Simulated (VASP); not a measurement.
A run of VASP 6.6.1 is set up as follows.

Contents of INCAR:

```
  ALGO = Normal
  DIPOL = 0.5 0.5 0.500
  EDIFF = 1E-6
  ENCUT = 520
  GGA = PS
  IDIPOL = 3
  ISIF = 2
  ISMEAR = 1
  KPAR = 4
  LASPH = True
  LCHARG = True
  LDIPOL = True
  LREAL = False
  LVACPOTAV = True
  LVHAR = True
  LWAVE = False
  NELM = 60
  PREC = Accurate
  SIGMA = 0.1
```

File KPOINTS:

```
k-points
0
Gamma
  12 12 1
```

File POSCAR:

```
NbN                                     
1.0
    3.0953599700      0.0000000000      0.0000000000
    0.0000000000      3.0953599700      0.0000000000
    0.0000000000      0.0000000000     24.9437500000
  Nb              N             
     6     6
Direct
     1.0000000000000000    0.0000000000000000    0.2852958245941937
     0.5000000000000000    0.5000000000000000    0.3632885603515620
     0.0000000000000000    0.0000000000000000    0.4600874045206041
     0.5000000000000000    0.5000000000000000    0.5399125954793955
     0.0000000000000000    0.0000000000000000    0.6367114396484380
     0.5000000000000000    0.5000000000000000    0.7147041754058061
     0.5000000000000000    0.5000000000000000    0.2718841152565752
     0.0000000000000000    0.0000000000000000    0.3694838375997457
     0.5000000000000000    0.5000000000000000    0.4518743820603545
     0.0000000000000000    0.0000000000000000    0.5481256179396456
     0.5000000000000000    0.5000000000000000    0.6305161624002542
     1.0000000000000000    1.0000000000000000    0.7281158847434249
```

Potentials or basis: VASP PAW PBE potentials, release 64 (Nb_sv, N).

Run with:

```bash
$ cat potpaw_PBE.64/Nb_sv/POTCAR potpaw_PBE.64/N/POTCAR > POTCAR
$ mpirun -np 4 vasp_std > vasp.out
```

(1) Predict the work function of the upper face.

(2) Predict the work function of the lower face.

(3) What does it give for the largest force?

Answers

(1) 3.25 eV.

(2) 3.25 eV.

(3) 0.007 eV/Å.

Caveat: the PAW data sets were made with another functional, which shifts forces and pressure a little.

Time and hardware: the VASP run behind this took 1.9 min on 4 MPI ranks of Intel Xeon 6975P-C (Granite Rapids). The host was shared with other jobs.
